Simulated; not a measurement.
# Notes on AsP

```
CELL_PARAMETERS angstrom
1.85979 3.22125 0.00000
-1.85979 3.22125 0.00000
0.00000 -2.14750 3.33781
ATOMIC_POSITIONS crystal
As 0.00000 0.00000 0.00000
P 0.50000 0.50000 0.50000
```

Single point with PBE, no spin polarisation. Cutoff 420 eV, PAW datasets, 11×11×11 Γ-centred k mesh, fermi-dirac filling (width 0.1 eV).

What is the formation energy?

0.26 eV an atom against the elements' usual phases (free molecules for gases, crystals otherwise, with no correction for O₂ or N₂), so at this geometry it isn't bound against them. Relaxing would lower it.

How is the charge shared?

Bader charges in e: As +0.25, P -0.25. In the mean As gives up most and P takes most.

Is the cell too large or too small?

The pressure is -8.4 GPa (compression positive), so with the atoms held at these fractions the cell would first shrink. The principal stresses -13.2, -6.0, -6.0 GPa differ, so its shape would change too.

What do density and ELF say about some of the short contacts?

As–P at 2.72 Å: least valence density 0.33 e/Å³ and ELF 0.61 there. Both are smooth PAW fields, read partly inside the augmentation spheres.

Metal or insulator?

It is a metal, with about 0.59 states/eV a cell as the mean within 0.25 eV of the Fermi level, mostly P p (45 %) and As p (41 %).

Origin: a known structure type with other elements, at an estimated volume, so it need not be a known compound.

Cost: the run behind this (2 atoms in its input) took 19 s of wall time on one thread (processor not recorded). The program was a development build.
